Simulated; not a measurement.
# Computed against measured: atomisation enthalpy at 298 K

8 molecules of light elements (H to F); the atomisation enthalpy at 298 K in kJ/mol, computed less measured. Shapes, held fixed at every level: PBE0-D4/def2-TZVP. Flexible molecules stand in one conformer, not always the lowest. Thermal terms are harmonic and unscaled (PBE0-D4/def2-TZVP); the spin-orbit lowering of the free atoms is taken from their spectra. Programs: an electronic-structure code. Measured values: Active Thermochemical Tables, CRC Handbook of Chemistry and Physics, NIST-JANAF tables.

Levels: A = PBE-D4/def2-TZVPP; B = B2PLYP/def2-TZVPP; C = CCSD(T)/def2-SVP; D = CCSD(T)/def2-TZVPP.

| molecule | from tabulated heats | A | B | C | D |
| --- | --- | --- | --- | --- | --- |
| CO2 (carbon dioxide) | 1609 | +112 | -4 | -80 | -58 |
| B(BO)O (diboron dioxide) | 2095 | +106 | +7 | -69 | -74 |
| B(OH)O | 1847 | +54 | -20 | -109 | -76 |
| C2H2O (ethenone) | 2168 | +109 | -7 | -106 | -68 |
| C2F3N (cyanotrifluoromethane) | 2640 | +177 | -21 | -140 | -96 |
| CH4O (methanol) | 2039 | +29 | -24 | -117 | -52 |
| C2H4O (acetaldehyde) | 2720 | +77 | -22 | -122 | -73 |
| C2H4O2 (SMILES CC(=O)O) | 3236 | +110 | -34 | -165 | -96 |

Problem. Which level does best on this set, which worst, and which err to one side?

Solution. 
```json
{"level": "PBE-D4/def2-TZVPP", "kind": "GGA", "mean error": "+96.8", "mean absolute error": "96.8", "worst case": "C2F3N"}
{"level": "B2PLYP/def2-TZVPP", "kind": "double hybrid", "mean error": "-15.6", "mean absolute error": "17.4", "worst case": "C2H4O2"}
{"level": "CCSD(T)/def2-SVP", "kind": "coupled cluster or CI", "mean error": "-113.5", "mean absolute error": "113.5", "worst case": "C2H4O2"}
{"level": "CCSD(T)/def2-TZVPP", "kind": "coupled cluster or CI", "mean error": "-74.1", "mean absolute error": "74.1", "worst case": "C2F3N"}
```

On this set B2PLYP/def2-TZVPP has the smallest mean absolute error and CCSD(T)/def2-SVP the largest. PBE-D4/def2-TZVPP is too high in 8 of 8; B2PLYP/def2-TZVPP is too low in 7 of 8; CCSD(T)/def2-SVP is too low in 8 of 8; CCSD(T)/def2-TZVPP is too low in 8 of 8. The heats of C2F3N come from older tables and can be uncertain by 10 kJ/mol or more. Heats of the atoms come from ATcT where it has them, that of boron, 570 kJ/mol, from recent work. The levels differ in basis as well as in method. The tabulated values of B(BO)O, B(OH)O are in doubt (older tables, estimates, or at odds with other calculations) and kept here. Over the 6 molecules whose values aren't doubted the mean absolute errors are A 102.3; B 18.7; C 121.7; D 73.8. Correlated wave functions converge slowly with the basis. T1 is large for B(BO)O (0.022), so single-reference values are less sure there. The set is small.

The coupled-cluster deficits reflect the basis more than the treatment of correlation. Bonding creates electron pairs that the free atoms lack, and a finite orbital set describes their short-range correlation poorly, so the molecule loses more than its atoms. Going from SVP to TZVPP reduces the deficit in every row but diboron dioxide, where it grows slightly from -69 to -74; there, basis errors in molecule and atoms probably offset each other differently.

PBE errs the other way, the usual GGA overbinding, which tends to be strongest where multiple bonds and lone pairs crowd together. Methanol, with only single bonds, fittingly has the smallest excess, +29, against +112 for carbon dioxide.

B2PLYP takes only part of its correlation from perturbation theory, so it suffers less from the finite basis, and its small errors probably owe something to cancellation between functional and basis. Its lead is therefore one of practical performance at these basis sizes, not evidence of a better description of correlation than CCSD(T), which would ordinarily overtake it near the basis limit.

Time and hardware: 40 timed runs behind this (inputs of 3 to 8 atoms) needed 0.35 s to 1.7 min of wall time each (median 1.9 s), on 2 to 4 threads of AMD EPYC 7R13 or Arm Neoverse V1 (where recorded). Among them: CCSD(T)/def2-SVP single point (8 runs), 0.35 to 4.4 s each; PBE-D4/def2-TZVPP single point (8 runs), 0.55 to 2 s each; CCSD(T)/def2-TZVPP single point (8 runs), 2 s to 1.7 min each; PBE0-D4/def2-TZVP vibrational analysis (8 runs), 8.5 to 83 s each. Each time covers all that its run computed. Some hosts were shared, and the program was a development build.
